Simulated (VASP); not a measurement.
A run of VASP 6.6.1 is set up as follows.

INCAR

```
ALGO     = Normal         # electronic algorithm
EDIFF    = 1E-6           # SCF threshold, eV
ENCUT    = 520            # plane-wave cutoff, eV
GGA      = PE             # functional
ISIF     = 2              # what is computed and relaxed
ISMEAR   = 0              # smearing method
ISPIN    = 2              # spin polarisation
LASPH    = True           # aspherical terms in the spheres
LCHARG   = False          # write CHGCAR
LDAU     = True           # DFT+U
LDAUJ    = 0 0          
LDAUL    = 2 -1           # shell
LDAUPRINT= 1            
LDAUTYPE = 2            
LDAUU    = 3 0            # U, eV
LMAXMIX  = 4              # l up to which the mixer works
LORBIT   = 11             # projections on sites
LREAL    = False          # projectors in reciprocal space
LWAVE    = False          # write WAVECAR
MAGMOM   = 1 0            # initial moments
NELM     = 60             # most SCF steps
PREC     = Accurate       # precision mode
SIGMA    = 0.05           # smearing width, eV
```

Contents of KPOINTS:

```
k-points
0
Gamma
  5 5 5
```

POSCAR

```
TiSe
1.0
    0.0000000000      3.1030036500      3.1030036500
    3.1030036500      0.0000000000      3.1030036500
    3.1030036500      3.1030036500      0.0000000000
Ti Se
1 1
Direct
    0.0000000000      0.0000000000      0.0000000000
    0.2500000000      0.2500000000      0.2500000000
```

Potentials or basis: VASP PAW PBE potentials, release 64 (Ti_sv, Se).

Launch:

```sh
$ cat potpaw_PBE.64/Ti_sv/POTCAR potpaw_PBE.64/Se/POTCAR > POTCAR
$ mpirun -np 1 vasp_std > vasp.out
```

Q: Estimate the band gap on the k mesh.

A: 0.87 eV, indirect (least direct gap 0.92 eV).

Q: Estimate the pressure.

A: -1.0 GPa.

Q: Predict the net moment.

A: 2.00 μB per cell.

Q: Predict the site moments.

A: Ti +1.69; Se -0.04 μB.

Eigenvalues of the final occupation matrices:
| site | spin | trace | eigenvalues |
| --- | --- | --- | --- |
| site 1 d | 1 | 1.82 | 0.07 0.07 0.07 0.80 0.80 |
| site 1 d | 2 | 0.15 | 0.01 0.01 0.04 0.04 0.04 |

Caveat: an odd mesh through Γ misses points on the zone boundary, where band edges often lie. The state reached can hang on the start; a lower one may exist.

The PBE+U single point behind this (2 atoms in its input) took 45 s of wall time on one MPI rank of AMD EPYC 7R13 (Zen 3). The host was shared with other jobs, which can slow a run.
